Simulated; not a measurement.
Structure optimisation: hafnium, beta-Sn type

Computed with DFT, RPBE, plane waves (420 eV) with PAW, scalar-relativistic. (PAW data from PBE, frozen cores regenerated.)

k-point mesh 12×12×8, Fermi-Dirac smearing 0.1 eV, no spin polarisation. Cell and atoms relax.

Starting structure:

```
Hf
1.0
    -2.78149    2.78149    1.51869
     2.78149   -2.78149    1.51869
     2.78149    2.78149   -1.51869
Hf
2
Direct
  0.00000 0.00000 0.00000
  0.75000 0.25000 0.50000
```

Q: What cell does the relaxation end in?

A: Cmcm with a = 3.079 Å, b = 10.225 Å, c = 3.114 Å; 24.51 Å³ per atom against 23.50 at the start (4.3 %).

The cell has left the beta-Sn structure type; it ends in Cmcm.

Q: How much energy does the relaxation gain?

A: 469.0 meV per atom.

Path of the relaxation (the plane waves are chosen anew near the end, which can shift the energy a little):

```
step  E − E(final) (meV/atom)  V (Å³/atom)  P (GPa)  max force (eV/Å)
   0                   468.96       23.499     1.94             0.001
   1                   468.03       24.653    -1.84             0.003
   2                   464.56       24.103    -0.10             0.004
   3                   464.50       24.074     0.01             0.008
   4                   461.11       23.414     2.72             0.093
   5                   458.58       22.906     5.24             0.125
   6                   435.24       22.482     7.94             0.113
   7                   361.45       22.923     6.55             0.034
   8                   292.17       23.900     2.38             0.025
   9                   261.34       23.763     3.00             0.019
  10                   215.74       24.578    -0.49             0.142
  11                   125.92       24.413     0.27             0.212
  12                    86.07       24.055    -1.80             0.515
  13                    46.17       24.088    -0.73             0.053
  14                    44.43       23.812    -0.04             0.016
  15                    41.68       23.811     0.30             0.005
  16                    41.58       23.872     0.04             0.000
  17                    41.58       23.883     0.00             0.000
  18                    11.12       23.883     1.93             0.002
  19                     2.13       24.211     0.91             0.001
  20                     0.18       24.538    -0.07             0.002
  21                     0.17       24.512     0.00             0.000
  22                     0.00       24.512     0.00             0.000
```

The k-point mesh keeps fewer symmetry operations than the starting structure has, so the cell can leave it.

Time and hardware: the RPBE relaxation behind this (2 atoms in its input) took 6.5 min on 2 threads of Arm Neoverse V1. The host was shared, and the program was a development build.
